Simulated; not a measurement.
This trial cell of Mg5O was written down by chemical analogy (P-3m1, No. 164). Its size is a guess.

```
CELL_PARAMETERS angstrom
3.10000 0.00000 0.00000
-1.55000 2.68468 0.00000
0.00000 0.00000 11.50000
ATOMIC_POSITIONS crystal
Mg 0.33333 0.66667 0.11000
Mg 0.66667 0.33333 0.89000
Mg 0.00000 0.00000 0.50000
Mg 0.33333 0.66667 0.69500
Mg 0.66667 0.33333 0.30500
O 0.00000 0.00000 0.00000
```

The calculation used an electronic-structure code, DFT PBE, scalar-relativistic, plane waves, PAW. Cutoff 420 eV, Gaussian smearing, Γ-centred meshes. Cell and atoms relax first on a coarse mesh, the cell is then made exact in the group found at 0.06 to 0.08 Å, and last on a converged mesh; the steps can't lower the symmetry of their start. No spin polarisation.

A guess keeps its type if space group and coordination stay and the shape of the cell changes little (axis ratios within about 15 %, angles within 6°); the volume may change.

Question: Will the relaxed cell still be of the starting type?

Answer: It keeps its type. The symmetry stays P-3m1 (No. 164). The volume per atom grows by 14.9 %, from 16.0 to 18.3 Å³. The shortest distance goes from 2.19 Å (Mg–O) to 2.20 Å (Mg–O). The ratio c/a of the conventional cell changes by a factor of 1.10. Counting neighbours within 15 % of an atom's shortest distance, the start has Mg 3/12, O 6 and the end Mg 3/12, O 6.

Formation energies are uncorrected and refer to the elements' standard structures at the same level (O₂ as a molecule).

Question: At what energy does it end?

Answer: −0.76 eV/atom.

The last run used a 12×12×4 mesh (in the run's order of axes) for its 6-atom cell and Gaussian smearing of 0.10 eV. Symmetry constrained the relaxation, so the result can be a saddle point. Another cell of the same search, in P-3m1, lies 48 meV/atom lower, so this cell isn't the stable form at this level.

In counts of neighbours, a slash parts the counts of unlike sites.

Wall time of the runs, where recorded: PBE single point (2 runs, 6 atoms), 5.3 s each; PBE cell relaxation (3 runs, 6 to 12 atoms), 8 to 58 s each. They ran on one thread of Intel Xeon 6975P-C (Granite Rapids). Launch command: `dft run input.yaml --threads 1 --pin off --max-ram 2560MiB --backend cpu --events-out ev --progress --plain --runs-dir out`. Each time covers all that its run computed. The hosts were shared with other jobs. The program was a development build.
